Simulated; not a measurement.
These are results of DFT PBE, scalar-relativistic, plane waves, PAW, not measurements. All cells share a 420 eV cutoff and Γ-centred k meshes spaced at most about 0.3 Å⁻¹ (about 0.25 or finer for metals, 2π included). Spin is collinear in cells that carry moments; the others ran without spin or lost their moments.

All energies are static (0 K, no zero-point motion).

Question: Order these relaxed structures of Cu₃RhN₄ by energy, lowest first, with the energy over the lowest of them.
A.
(no moments)
Space group P-43m (No. 215). a = 4.501 Å, b = 4.501 Å, c = 4.501 Å, α = 90.00°, β = 90.00°, γ = 90.00°
| atom | site | symmetry | x | y | z |
| --- | --- | --- | --- | --- | --- |
| Cu | 3c | -42.m | 0.5000 | 0.5000 | 0.0000 |
| Rh | 1a | -43m | 0.0000 | 0.0000 | 0.0000 |
| N | 4e | .3m | 0.7580 | 0.7580 | 0.2420 |

B.
(parallel moments up to 0.5 μB)
Space group P6/mmm (No. 191). a = 5.185 Å, b = 5.185 Å, c = 4.785 Å, α = 90.00°, β = 90.00°, γ = 120.00°
```tsv
atom	site	symmetry	x	y	z
Cu	2c	-6m2	0.3333	0.6667	0.0000
Cu	1b	6/mmm	0.0000	0.0000	0.5000
Rh	1a	6/mmm	0.0000	0.0000	0.0000
N	4h	3m.	0.3333	0.6667	0.3813
```

C.
(no moments)
Space group P-4m2 (No. 115). a = 4.902 Å, b = 4.902 Å, c = 7.546 Å, α = 90.00°, β = 90.00°, γ = 90.00°
```tsv
atom	site	symmetry	x	y	z
Cu	2g	2mm.	0.0000	0.5000	0.5074
Cu	1c	-4m2	0.5000	0.5000	0.5000
Rh	1a	-4m2	0.0000	0.0000	0.0000
N	4j	.m.	0.3846	0.0000	0.9491
```

Answer: C (0 meV/atom), A (12 meV/atom), B (100 meV/atom). Counting N atoms around Cu and Rh (those within 1.25 times the shortest such distance or 1.15 times the sum of covalent radii; a plus sign parts nearer from farther groups; the shortest distance is added where it exceeds 1.18 times the sum of covalent radii; a slash parts the counts of unlike sites): C has Cu 2+2 from 3.5 Å/8+8 from 4.2 Å, Rh 4; A has Cu 4, Rh 4; B has Cu 2/12 from 3.0 Å, Rh 12+12 from 3.5 Å. C holds N–N pairs as short as in free N₂ molecules (shortest 1.13 Å); B holds N–N pairs as short as in free N₂ molecules (shortest 1.14 Å) (bonds between like non-metal atoms; other contacts aren't counted). All come from invented guesses. The lowest form computed isn't among them: it has space group Immm (No. 71), 13.4 Å³/atom and lies 13 meV/atom below the best shown. Even the lowest of the cells shown lies +0.77 eV/atom against the elements.

The k mesh leaves some 4 meV/atom of noise in the energy of each metallic cell. Weakly bound directions are ill-defined at this level, which has no dispersion term (P-4m2), and this can change margins and order among such cells. The magnetic state reached may not be the lowest. Cells relaxed within their symmetry can be saddle points. Some types were kept out of the candidates beforehand, so the set may lack a known form.
